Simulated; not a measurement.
A crystal relaxed with r2SCAN has space group Pmn2_1 (No. 31) and a = 4.044 Å, b = 7.135 Å, c = 5.399 Å.

```json
{"atom": "Y", "site": "2a", "x": "0.0000", "y": "0.0800", "z": "0.0343"}
{"atom": "Xx", "site": "2a", "x": "0.5000", "y": "0.5915", "z": "0.0374"}
{"atom": "N", "site": "2a", "x": "0.0000", "y": "0.0692", "z": "0.6061"}
{"atom": "N", "site": "2a", "x": "0.5000", "y": "0.5978", "z": "0.5722"}
```

With r2SCAN the valence top lies at Γ and the conduction bottom at k = (0.286, 0.229, 0), 2.00 eV higher; the smallest vertical gap, at Γ, is 2.11 eV. With HSE06 the valence top lies at Γ and the conduction bottom at k = (0.286, 0.229, 0), 2.71 eV higher; the smallest vertical gap, at Γ, is 2.81 eV. PBE0 gives an indirect gap of 3.43 eV, from Γ to k = (0.286, 0.229, 0); the least direct gap is 3.50 eV at Γ. Meshes: r2SCAN 6×4×6, HSE06 4×2×4, PBE0 4×2×4. r2SCAN's ε∞ is 6.4 along x and y, 6.3 along z.

Q: Which element is Xx?
A. Sc
B. La
C. Lu

A: B. Xx is La: LaYN2, ordered on the wurtzite lattice (Pmn2_1) with 8 atoms a cell. Around Y lie 4 N at 2.31–2.32 Å; around La lie 5 N at 2.44–2.89 Å; around N lie 3 Y at 2.31–2.32 Å and 1 La at 2.45 Å; around N lie 1 Y at 2.31 Å and 4 La at 2.44–2.89 Å.

Values at 0 K without nuclear motion; spin polarisation is off, and the phase may be a hypothetical one.

Spin-orbit coupling is left out.

Where an edge lies off the special points, it is a point of the mesh or the k point where a search put PBE's edge or least direct gap, reused for the other functionals, whose own edges may lie a little apart.

Coordinates of k points refer to the reciprocal vectors of the primitive cell of the runs.

The meshes of the hybrids are coarse, so their gaps aren't converged to the digits shown.

Timing: 7 timed runs behind this (inputs of 8 atoms) took 22 s to 3.7 min of wall time each (median 1.7 min), on 4 threads of Arm Neoverse V1 or Arm Neoverse V2. Among them: PBE band structure, 22 s; r2SCAN single point, 27 s; r2SCAN relaxation, 1.7 min; PBE relaxation, 1.7 min; PBE0 single point, 2.6 min; HSE06 single point, 2.7 min. Launch command: `dft run input.yaml --threads 4 --pin off --max-ram 6451MiB --backend cpu --events-out ev --progress --plain --runs-dir out`. This isn't a like-for-like benchmark. The hosts were shared, and the program was a development build.
